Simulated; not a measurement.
This is a single-point calculation with a plane-wave code on MgZnO2, ordered on the wurtzite lattice (P3m1) with 4 atoms a cell; the level of theory is r2SCAN. The cell was relaxed beforehand with r2SCAN.

Input (YAML):
```yaml
crystal:
  lattice:
    - [3.2606961014, 0.0, 0.0]
    - [-1.6303480507, 2.8238456578, 0.0]
    - [0.0, 0.0, 5.1291402849]
  atoms:
    - { symbol: Mg, position: [0.3333333333, 0.6666666667, -0.0087072364] }
    - { symbol: Zn, position: [0.6666666667, 0.3333333333, 0.4974106029] }
    - { symbol: O, position: [0.3333333333, 0.6666666667, 0.378012495] }
    - { symbol: O, position: [0.6666666667, 0.3333333333, 0.8832841384] }
kpoints:
  mp_grid: { grid: [12, 12, 6] }
  band_path:
    path:
      - [0.0, 0.0, 0.0]
      - [0.5, 0.0, 0.0]
      - [0.3333333333, 0.3333333333, 0.0]
      - [0.0, 0.0, 0.5]
      - [0.5, 0.0, 0.5]
      - [0.3333333333, 0.3333333333, 0.5]
    npoints: 1
hamiltonian:
  xc: r2scan
scf:
  occupations: { method: fixed }
  n_extra_bands: 5
output:
  forces: true
  stress: true
  eigenvalues: true
```

Run as `dft run input.yaml --threads 2 --pin off --max-ram 2211MiB --backend cpu --events-out ev --progress --plain --runs-dir out`. It took 16 s on 2 threads of Arm Neoverse V1, with other jobs on the host, load about 0.4 per core; peak host memory 0.51 GiB.

Problem. What does the program print?

Solution. What the program printed (shortened):
```
Functional definition: r2SCAN
Crystal: 4 atoms, lattice volume = 47.228 Å³
Basis set: ecut = 500 eV, 1177 PW (Γ)
Bands: 22, of which v1, the nominal top of the filled ones, is band 17 counted from 1 (16 counted from 0)
Symmetry: 6 space group operations
Space group: P3m1 (ITA 156)
k-points: 100 of 864 (time reversal used)
preconditioner: auto → Resta (q_TF=auto, 2.583 Å⁻¹)  ε∞=4.3  [insulator: Δε(μ)=2.459 eV  ℏωp=27.6 eV]
Free energy (F): -6393.048831 eV
Fermi energy:    6.018221 eV
--- Forces (eV/Å), atoms counted from 1 ---
  atom   1  Mg      0.00000      0.00000    -0.00265
  atom   2  Zn      0.00000      0.00000    -0.00292
  atom   3  O       0.00000      0.00000      0.00292
  atom   4  O       0.00000      0.00000      0.00289
--- Stress (GPa, compression-positive) ---
        0.001875       0.000000       0.000000
        0.000000       0.001875       0.000000
        0.000000       0.000000       0.016560
  P = ⅓ Tr σ = 0.0068 GPa (0.068 kbar)
```
Iteration counts and the last digits belong to this one run.

bands.tsv, columns around the gap (it counts bands from 0):
```tsv
# k_distance	band_12	band_13	band_14	band_15	band_16	band_17	band_18	band_19	band_20
# fermi_ev = 6.018221
# [0, 0, 0] at k_distance = 0.000000
# [0.5, 0, 0] at k_distance = 1.112523
# [0.3333333333, 0.3333333333, 0] at k_distance = 1.754838
# [0, 0, 0.5] at k_distance = 3.178014
# [0.5, 0, 0.5] at k_distance = 4.290537
# [0.3333333333, 0.3333333333, 0.5] at k_distance = 4.932853
# levels_relative_to = fermi_ev
0.000	-1.429	-1.429	-0.258	0.000	0.000	2.313	7.562	9.699	14.231
1.113	-2.867	-2.559	-2.089	-1.329	-0.837	7.257	7.881	8.400	10.756
1.755	-3.685	-2.486	-2.004	-1.704	-1.658	8.332	8.695	8.821	10.011
3.178	-1.371	-1.345	-1.345	-0.050	-0.050	4.441	5.637	12.173	12.383
4.291	-3.029	-1.819	-1.752	-1.104	-0.825	6.760	7.161	9.563	10.878
4.933	-3.244	-2.675	-2.146	-1.276	-0.832	8.443	8.862	9.316	9.631
```
In order the rows are Γ, M, K, A, L, H.

With r2SCAN the gap is 2.31 eV and direct, at Γ. The mean stress is close to zero (0.01 GPa).

The calculation is spin-unpolarised, and the structure need not be a phase that has been made.
